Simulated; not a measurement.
# VF2 (element-swapped structure): how the settings move a single-point run

Aim: see which settings change the result for VF2 (element-swapped structure), by how much, and at what cost.

Computed with an electronic-structure code (reference: DFT LDA+U, plane waves, PAW, scalar-relativistic, collinear spin, unless a step's input says otherwise).

1 further run of the same task is left out (it didn't finish).

## Step 1: The structure to begin with

It takes space group P4_2/mnm (No. 136, tetragonal). Conventional cell: a = 5.015 Å, b = 5.015 Å, c = 3.296 Å, α = 90.00°, β = 90.00°, γ = 90.00°. V (site symmetry mmm) is surrounded by 6 F at 2.16 Å. F (site symmetry m2m) is surrounded by 3 V at 2.16 Å.

Structure file:

```
V F
1.0
     5.01478    0.00000    0.00000
     0.00000    5.01478    0.00000
     0.00000    0.00000    3.29647
V F
2 4
Cartesian
  0.0000 0.0000 0.0000
  2.5074 2.5074 1.6482
  1.5245 1.5245 0.0000
  3.4903 3.4903 0.0000
  4.0319 0.9829 1.6482
  0.9829 4.0319 1.6482
```

## Step 2: Baseline

Contents of input.yaml:

```yaml
crystal:
  lattice:
    - [5.01477612, 0.0, 0.0]
    - [0.0, 5.01477612, 0.0]
    - [0.0, 0.0, 3.29647149]
  atoms:
    - { symbol: V, position: [0.0, 0.0, 0.0], spin: 2.3 }
    - { symbol: V, position: [0.5, 0.5, 0.5], spin: 2.3 }
    - { symbol: F, position: [0.304, 0.304, 0.0] }
    - { symbol: F, position: [0.696, 0.696, 0.0] }
    - { symbol: F, position: [0.804, 0.196, 0.5] }
    - { symbol: F, position: [0.196, 0.804, 0.5] }
kpoints:
  mp_grid: { grid: [4, 4, 6], shift: [0, 0, 0] }
magnetization:
  spin_polarized: true
scf:
  occupations: { method: fermi_dirac, width: 0.0789 }
hamiltonian:
  pseudopotentials: { kind: paw }
  xc: lda
  hubbard:
    projectors: all-electron-ortho-atomic
    sites: [{ species: V, l: d, u_eff: 2.33 }]
basis:
  ecutwfc: 420
output:
  forces: true
  stress: true
  eigenvalues: true
  write_density: true
  write_potential: true
  elf: true
  volumetric_format: npy
```

Launch:

```bash
> dft run input.yaml --threads 1 --pin off --max-ram 2560MiB --backend cpu --events-out ev --progress --plain --runs-dir out
```

Standard output, cut to the lines that bear on the results:

```text
Warning: RAYON_NUM_THREADS=1 ignored (pool sized by the plan → 1); use --threads N
V: projections on atomic orbitals take those of the free atom [Ne] 3s2 3p6 3d3 4s2, of charge +0.00 (hamiltonian.pseudopotentials.projection_atoms); the dataset's partial waves leave at most 5.8e-7 of an orbital's norm unspanned inside its sphere
F: projections on atomic orbitals take those of the free atom [He] 2s2 2p5, of charge +0.00 (hamiltonian.pseudopotentials.projection_atoms); the dataset's partial waves leave at most 1.6e-8 of an orbital's norm unspanned inside its sphere
[...]
Pseudopotentials: kind: paw
Pseudopotential: V, paw, valence charge 13, recommended cutoff 420 eV (normal), V.paw
Pseudopotential: F, paw, valence charge 7, recommended cutoff 420 eV (normal), F.paw
Functional definition: SPW92
[...]
Crystal: 6 atoms, lattice volume = 82.900 Å³
Basis set: ecut = 420 eV, 1591 PW (Γ)
Bands: 36, of which v1, the nominal top of the filled ones, is band 27 counted from 1 (26 counted from 0)
Symmetry: 16 space group operations
Space group: P42/mnm (ITA 136), of the structure as read, at distance tolerance 4.4e-5 Å
Magnetic group: BNS 136.495 (UNI 1155), of the structure as read, at distance tolerance 4.4e-5 Å
k-points: 24 of 96
[...]
Starting moments: Σ|m| = 4.6 μB on 2 of 6 sites
[...]
SCF iter  15: F=-8896.671456 eV  HF=-8896.671456 eV  |F-HF|=5.14e-9  |Δ(HF+E_count)|=   5.09e-8  Δρ=3.54e-6 (↑3.54e-6 ↓3.16e-6)  dr2=2.05e-8  dr2_m=1.70e-9  M=6.000 μB ∫|m|=6.083 μB  ethr=1.85e-10  ⟨swp⟩=9.7  Hψ=9952  notcnv=0
[...]
SCF converged after 15 iterations
Magnetization: 6.0000 μB (30.0000 up, 24.0000 down)
Absolute magnetization: 6.0873 μB (∫|ρ↑−ρ↓|, with the PAW one-centre terms)
Spin contamination: 0.0096 ħ² per cell (⟨S²⟩ above its minimum at these occupations)
Per-site moments (μB) at R_I (Å): [(2.3184495041779267, 0.8893323359065585), (2.3184495041779276, 0.8893323359065586), (0.014362907061361854, 0.8893323359065585), (0.014362907061361865, 0.8893323359065585), (0.014362907061361778, 0.8893323359065586), (0.014362907061361452, 0.8893323359065586)]
Free energy (F): -8896.671456 eV
[...]
E sigma→0 (E₀):  -8896.671453 eV
Entropy (-TS):   -0.000006 eV (-0.001 meV/atom)
Fermi energy:    7.319044 eV
[...]
--- Forces (eV/Å), atoms counted from 1 ---
  atom   1  V     -0.00000000    -0.00000000     0.00000000
  atom   2  V      0.00000000     0.00000000     0.00000000
  atom   3  F      0.15912761     0.15912761     0.00000000
  atom   4  F     -0.15912761    -0.15912761     0.00000000
  atom   5  F      0.15912761    -0.15912761     0.00000000
  atom   6  F     -0.15912761     0.15912761     0.00000000
[...]
--- Stress (GPa, compression-positive) ---
      -13.133358       0.000000       0.000000
        0.000000     -13.133358       0.000000
        0.000000       0.000000     -13.638220
  P = ⅓ Tr σ = -13.3016 GPa (-133.016 kbar)
--- Band table (eV; the first three rows and the last of 48) ---
[...]
Occupation matrices written to <dir>
```

Wall time 14 s (1 thread of Intel Xeon Platinum 8488C (Sapphire Rapids), shared host); peak memory 0.5 GiB.

## Step 3: Changing settings: occupations.method methfessel_paxton, occupations.width 0.005, dispersion d3bj

input.yaml, as its differences from that of step 2:

```diff
@@ -17,3 +17,3 @@
 scf:
-  occupations: { method: fermi_dirac, width: 0.0789 }
+  occupations: { method: methfessel_paxton, width: 0.005 }
 hamiltonian:
@@ -24,2 +24,3 @@
     sites: [{ species: V, l: d, u_eff: 2.33 }]
+  dispersion: d3bj
 basis:
@@ -30,5 +31 @@
   eigenvalues: true
-  write_density: true
-  write_potential: true
-  elf: true
-  volumetric_format: npy
```

Launch:

```bash
> dft run input.yaml --threads 1 --pin off --max-ram 2560MiB --backend cpu --events-out ev --progress --plain --runs-dir out
```

Standard output, cut to the lines that bear on the results:

```text
Warning: the engine holds no damping parameters fitted to this dispersion correction and functional, so the run takes those fitted to pbe (hamiltonian.dispersion, under Limitations)
Warning: RAYON_NUM_THREADS=1 ignored (pool sized by the plan → 1); use --threads N
V: projections on atomic orbitals take those of the free atom [Ne] 3s2 3p6 3d3 4s2, of charge +0.00 (hamiltonian.pseudopotentials.projection_atoms); the dataset's partial waves leave at most 5.8e-7 of an orbital's norm unspanned inside its sphere
F: projections on atomic orbitals take those of the free atom [He] 2s2 2p5, of charge +0.00 (hamiltonian.pseudopotentials.projection_atoms); the dataset's partial waves leave at most 1.6e-8 of an orbital's norm unspanned inside its sphere
[...]
[... 4 set-up lines as earlier in the session ...]
[...]
Free energy (F): -8897.554648 eV
[...]
E sigma→0 (E₀):  -8897.554648 eV
Fermi energy:    7.266895 eV
Step filling:    the computed levels leave a gap of 1.3704 eV = 274.1 smearing widths at the electron count; against every level under it full and every level over it empty, smearing changes F+E_penalty+E_count by +0.00e0 meV and its σ→0 estimate by +0.00e0 meV
[...]
--- Forces (eV/Å), atoms counted from 1 ---
  atom   1  V      0.00000000    -0.00000000     0.00000000
  atom   2  V      0.00000000     0.00000000     0.00000000
  atom   3  F      0.15652552     0.15652552     0.00000000
  atom   4  F     -0.15652552    -0.15652552     0.00000000
  atom   5  F      0.15652552    -0.15652552     0.00000000
  atom   6  F     -0.15652552     0.15652552     0.00000000
[...]
--- Stress (GPa, compression-positive) ---
      -14.968108       0.000000       0.000000
        0.000000     -14.968108       0.000000
        0.000000       0.000000     -15.347616
  P = ⅓ Tr σ = -15.0946 GPa (-150.946 kbar)
--- Band table (eV; the first three rows and the last of 48) ---
[...]
Occupation matrices written to <dir>
```

Wall time 24 s (1 thread of Intel Xeon Platinum 8488C (Sapphire Rapids), shared host); peak memory 0.54 GiB.

The energy moves by -147.2 meV/atom, nearly all of it the dispersion term itself (-147.2 meV/atom); that offset belongs to the model and is no gain or loss of stability; the pressure goes from -13.3 to -15.1 GPa. The damping parameters are borrowed, as the log notes.

## Step 4: Changing settings: eigensolver.kind davidson, n_extra_bands 32, basis.precision f64

input.yaml, as its differences from that of step 2:

```diff
@@ -18,2 +18,4 @@
   occupations: { method: fermi_dirac, width: 0.0789 }
+  eigensolver: { kind: davidson }
+  n_extra_bands: 32
 hamiltonian:
@@ -26,2 +28,3 @@
   ecutwfc: 420
+  precision: f64
 output:
```

Launch:

```bash
> dft run input.yaml --threads 1 --pin off --max-ram 2560MiB --backend cpu --events-out ev --progress --plain --runs-dir out
```

Standard output, cut to the lines that bear on the results:

```text
Warning: RAYON_NUM_THREADS=1 ignored (pool sized by the plan → 1); use --threads N
V: projections on atomic orbitals take those of the free atom [Ne] 3s2 3p6 3d3 4s2, of charge +0.00 (hamiltonian.pseudopotentials.projection_atoms); the dataset's partial waves leave at most 5.8e-7 of an orbital's norm unspanned inside its sphere
F: projections on atomic orbitals take those of the free atom [He] 2s2 2p5, of charge +0.00 (hamiltonian.pseudopotentials.projection_atoms); the dataset's partial waves leave at most 1.6e-8 of an orbital's norm unspanned inside its sphere
scf.n_extra_bands = 32 over 27 filled bands (N_el = 54.0): the run solves 59 bands
[...]
[... 4 set-up lines as earlier in the session ...]
[...]
Free energy (F): -8896.671456 eV
[...]
E sigma→0 (E₀):  -8896.671453 eV
Entropy (-TS):   -0.000006 eV (-0.001 meV/atom)
Fermi energy:    7.319179 eV
[...]
--- Forces (eV/Å), atoms counted from 1 ---
  atom   1  V      0.00000000    -0.00000000     0.00000000
  atom   2  V      0.00000000     0.00000000     0.00000000
  atom   3  F      0.15912493     0.15912493     0.00000000
  atom   4  F     -0.15912493    -0.15912493     0.00000000
  atom   5  F      0.15912493    -0.15912493     0.00000000
  atom   6  F     -0.15912493     0.15912493     0.00000000
[...]
--- Stress (GPa, compression-positive) ---
      -13.133621       0.000000       0.000000
        0.000000     -13.133621       0.000000
        0.000000       0.000000     -13.638186
  P = ⅓ Tr σ = -13.3018 GPa (-133.018 kbar)
--- Band table (eV; the first three rows and the last of 48) ---
[...]
Occupation matrices written to <dir>
```

Wall time 29 s (1 thread of Intel Xeon Platinum 8488C (Sapphire Rapids), shared host); peak memory 0.51 GiB.

Same state: the changed solver, band count and arithmetic precision leaves the energy within 0.5 meV/atom. Cost: 16 SCF cycles against 15, 29 s against 14 s.

## Step 5: Changed: scf.algorithm density_mixing

input.yaml, as its differences from that of step 2:

```diff
@@ -18,2 +18,3 @@
   occupations: { method: fermi_dirac, width: 0.0789 }
+  algorithm: density_mixing
 hamiltonian:
@@ -30,5 +31 @@
   eigenvalues: true
-  write_density: true
-  write_potential: true
-  elf: true
-  volumetric_format: npy
```

Launch:

```bash
> dft run input.yaml --threads 1 --pin off --max-ram 2560MiB --backend cpu --events-out ev --progress --plain --runs-dir out
```

Standard output, cut to the lines that bear on the results:

```text
Warning: RAYON_NUM_THREADS=1 ignored (pool sized by the plan → 1); use --threads N
V: projections on atomic orbitals take those of the free atom [Ne] 3s2 3p6 3d3 4s2, of charge +0.00 (hamiltonian.pseudopotentials.projection_atoms); the dataset's partial waves leave at most 5.8e-7 of an orbital's norm unspanned inside its sphere
F: projections on atomic orbitals take those of the free atom [He] 2s2 2p5, of charge +0.00 (hamiltonian.pseudopotentials.projection_atoms); the dataset's partial waves leave at most 1.6e-8 of an orbital's norm unspanned inside its sphere
[...]
[... 4 set-up lines as earlier in the session ...]
[...]
Crystal: 6 atoms, lattice volume = 82.900 Å³
Basis set: ecut = 420 eV, 1591 PW (Γ)
[...]
Free energy (F): -8896.671456 eV
[...]
E sigma→0 (E₀):  -8896.671453 eV
Entropy (-TS):   -0.000006 eV (-0.001 meV/atom)
Fermi energy:    7.319052 eV
[...]
--- Forces (eV/Å), atoms counted from 1 ---
  atom   1  V      0.00000000    -0.00000000     0.00000000
  atom   2  V      0.00000000     0.00000000     0.00000000
  atom   3  F      0.15914243     0.15914243     0.00000000
  atom   4  F     -0.15914243    -0.15914243     0.00000000
  atom   5  F      0.15914243    -0.15914243     0.00000000
  atom   6  F     -0.15914243     0.15914243     0.00000000
[...]
--- Stress (GPa, compression-positive) ---
      -13.133602       0.000000       0.000000
        0.000000     -13.133602       0.000000
        0.000000       0.000000     -13.638736
  P = ⅓ Tr σ = -13.3020 GPa (-133.020 kbar)
--- Band table (eV; the first three rows and the last of 48) ---
[...]
Occupation matrices written to <dir>
```

It took 14 s on 1 thread of Intel Xeon Platinum 8488C (Sapphire Rapids), shared host; peak memory 0.54 GiB.

The changed solver doesn't alter the result here (within 0.5 meV/atom).

## Step 6: Side by side

| run | ending | energy change | pressure (GPa) | abs. moment (μB) | force (eV/Å) | cycles | time |
| --- | --- | --- | --- | --- | --- | --- | --- |
| reference | converged | 0 | -13.3 | 6.09 | 0.23 | 15 | 14 s |
| 1: occupations.method methfessel_paxton, occupations.width 0.005, dispersion d3bj | converged | -147.2 meV/atom (σ→0) (offset of the dispersion model) | -15.1 | 6.09 | 0.22 | 20 | 24 s |
| 2: eigensolver.kind davidson, n_extra_bands 32, basis.precision f64 | converged | 0.0 meV/atom | -13.3 | 6.09 | 0.23 | 16 | 29 s |
| 3: scf.algorithm density_mixing | converged | 0.0 meV/atom | -13.3 | 6.09 | 0.23 | 17 | 14 s |

Times don't compare one to one where runs were asked for different outputs or read a saved state (see the inputs); cycles may leave out searches for a lower state.

Residual by cycle in the longest SCF loop of each run; runs are numbered as in the table. The quantity is the density residual dr2, in eV.

| cycle | reference | run 1 | run 2 | run 3 |
| --- | --- | --- | --- | --- |
| 1 | 142 | 140 | 142 | 141 |
| 3 | 1.54 | 1.2 | 1.55 | 1.54 |
| 4 | 0.316 | 0.315 | 0.332 | 0.31 |
| 6 | 0.0782 | 0.0311 | 0.0797 | 0.0514 |
| 8 | 0.00338 | 0.00109 | 0.0031 | 0.00395 |
| 10 | 9.0e-5 | 1.6e-4 | 2.0e-4 | 7.9e-4 |
| 11 | 6.5e-5 | 7.2e-5 | 1.2e-4 | 3.8e-4 |
| 13 | 2.0e-6 | 6.9e-5 | 5.6e-6 | 8.0e-7 |
| 15 | 2.1e-8 | 1.0e-5 | 2.2e-7 | 8.2e-7 |
| 17 | - | 7.5e-8 | - | 6.8e-8 |
| 18 | - | 4.9e-8 | - | - |
| 20 | - | 4.9e-10 | - | - |

Of the converged runs whose energies compare with the reference's, none moves it noticeably. The pressure spans -15.1 to -13.3 GPa over the reference and the converged variants. The structure is not at rest: the sound run finds -13 GPa, so these are no properties of the relaxed crystal. 

The reference has limits of its own: its magnetic state comes from one start and may not be the lowest; the structure is made up and not relaxed.
